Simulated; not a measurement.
A trial structure of Mg4CdS3 was built thus: species swapped into a database cell of Ca3CdO4 (Cmmm, No. 65), with S on the Ca sites and Mg on the O sites. Lengths were set from tabulated atomic sizes, so they are only a guess.

```
CELL_PARAMETERS angstrom
3.60656 -5.11893 0.00000
3.60656 5.11893 0.00000
0.00000 0.00000 3.63345
ATOMIC_POSITIONS crystal
Mg 0.25260 0.74740 0.00000
Mg 0.25271 0.25271 0.50000
Mg 0.74729 0.74729 0.50000
Mg 0.74740 0.25260 0.00000
Cd 0.00000 0.00000 0.00000
S 0.50000 0.50000 0.00000
S 0.50000 0.00000 0.50000
S 0.00000 0.50000 0.50000
```

Level of theory: DFT PBE, scalar-relativistic, plane waves, PAW. Cutoff 420 eV, Gaussian smearing, Γ-centred meshes. Cell and atoms relax first on a coarse mesh, the cell is then made exact in the group found at 0.06 to 0.08 Å, and last on a converged mesh; the steps can't lower the symmetry of their start. No spin polarisation.

A guess keeps its type if space group and coordination stay and the shape of the cell changes little (axis ratios within about 15 %, angles within 6°); the volume may change.

Question: Will the relaxed cell still be of the starting type?

Answer: It keeps its type. The symmetry stays Cmmm (No. 65). The volume per atom grows by 18.5 %, from 16.8 to 19.9 Å³. The shortest distance goes from 2.53 Å (Mg–S) to 2.57 Å (Mg–S). Counting neighbours within 15 % of an atom's shortest distance, the start has Cd 6, Mg 6, S 6 and the end Cd 6, Mg 6, S 6.

The last run used a 6×6×8 mesh (in the run's order of axes) for its 8-atom cell and Gaussian smearing of 0.10 eV. A structure relaxed within its symmetry needn't be a true minimum. Another cell of the same search, in P-3m1, lies 165 meV/atom lower, so this cell isn't the stable form at this level.

Timing: 3 of the runs behind this (PBE cell relaxation; inputs of 8 atoms) took 29 s to 3 min of wall time each, on one thread of Arm Neoverse V2. Launch command: `dft run input.yaml --threads 1 --pin off --max-ram 2560MiB --backend cpu --events-out ev --progress --plain --runs-dir out`. The hosts were shared, and the program was a development build.
